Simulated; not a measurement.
Method: PBE, no spin polarisation; PAW, plane waves to 420 eV, 6×5×5 Γ-centred mesh, cold occupations (width 0.0128 eV), atoms fixed.

Computed maps in the lattice plane spanned by a (left to right, 4.80 Å, 15 points from zero) and b (bottom to top, 5.80 Å, 18 points from zero), 90° apart, at height 0.250 along c. The fields are smooth PAW ones with compensation charges, not the true ones near nuclei.

Valence density. Digits on a logarithmic scale: 0 up to 0.03 e/Å³, each further digit a factor of 1.6, 9 from 1.3 e/Å³ up:
```
443322111122334
222222233222222
111123566532111
111135999953111
001147999974110
001148999984110
001137999973110
111124799742111
212223455432221
333222333322233
654332222223345
987532222223578
999643211234699
999853111135899
999853111135899
999743100134799
998642111124689
765432111123456
```

ELF. Ten even steps from '0' (0.04) to '9' (0.78):
```
333221000012233
222210000001222
111100133100111
000001677610000
000005822850000
000007800870000
000003866830000
111000355300011
112100000000121
222221100112222
333322222222333
543322222222334
765322111122356
976432111123467
986432111123468
776432100123467
654332100123345
433322100122333
```

**Question.** The cell is TiAu. Which atoms lie within 0.2 Å of this plane, and where (fractions of a and b)?

**Answer.** Au at (0.00, 0.18), Ti at (0.50, 0.68). The whole cell:
```
CELL_PARAMETERS angstrom
4.79829 0.00000 0.00000
0.00000 5.80306 0.00000
0.02906 0.00000 5.04427
ATOMIC_POSITIONS crystal
Au 0.00000 0.18200 0.25000
Au 0.00000 0.81800 0.75000
Ti 0.50000 0.68000 0.25000
Ti 0.50000 0.32000 0.75000
```

Origin: a known structure type with other elements, at an estimated volume, so it need not be a known compound. Caveats: many states at the Fermi level without spin polarisation, so a magnetic state may lie lower; atoms or cell far from equilibrium.

The run behind this (4 atoms in its input) took 44 s of wall time on one thread (processor not recorded). The program was a development build.
